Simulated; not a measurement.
Level of theory: DFT PBE, scalar-relativistic, plane waves, PAW. All cells share a 420 eV cutoff and Γ-centred k meshes spaced at most about 0.3 Å⁻¹ (about 0.25 or finer for metals, 2π included). No spin polarisation.

Each guess is relaxed in cell and atoms at zero pressure, on a coarse mesh first where it starts far from rest and then on a converged one. The steps can't lower the symmetry of the start, but it can rise. Energies are static (0 K, no zero-point motion).

Two unrelaxed guesses for Ta4Ga:

A.

```
Ta Ga
1.0
     3.00458    0.00000    0.00000
    -1.50229    2.60204    0.00000
     0.00000    0.00000   11.79217
Ta Ga
4 1
Direct
  0.33333 0.66667 0.19037
  0.66667 0.33333 0.39679
  0.33333 0.66667 0.60321
  0.66667 0.33333 0.80963
  0.00000 0.00000 0.00000
```

B.

```
Ta Ga
1.0
    -3.01956    3.01956    3.01956
     3.01956   -3.01956    3.01956
     3.01956    3.01956   -3.01956
Ta Ga
4 1
Direct
  0.34400 0.34400 0.34400
  0.65600 0.00000 0.00000
  0.00000 0.00000 0.65600
  0.00000 0.65600 0.00000
  0.00000 0.00000 0.00000
```

Question: Do they relax into the same structure? If not, which is lower?

Answer: No. A ends lower, by 0.84 eV/atom. A: P-3m1 at 18.4 Å³/atom → P-3m1 at 18.1 Å³/atom; B: I-43m at 22.0 Å³/atom → Im-3m at 20.7 Å³/atom. Counting all near atoms (those within 1.25 times the shortest distance at each site; a plus sign parts nearer from farther groups), the end of A has Ta 12, Ga 12 and the end of B has Ta 2+6, Ga 8. End of A. Conventional cell: a = 2.920 Å, c = 12.269 Å. Ta on its first site has 3 Ga at 2.86 Å and 9 Ta at 2.92–3.06 Å; Ta on its second site has 12 Ta at 2.92–3.07 Å; around Ga lie 6 Ta at 2.86 Å and 6 Ga at 2.92 Å. End of B. Conventional cell: a = 5.918 Å. Ta has 2 Ga at 2.56 Å and 6 Ta at 2.96 Å; Ga is surrounded by 8 Ta at 2.56 Å.

Ends held by symmetry can be saddle points. Even the lowest of the cells shown lies +0.14 eV/atom against the elements. Spin–orbit coupling, which can matter for Ta, is left out. Some types were kept out of the candidates beforehand, so the set may lack a known form.
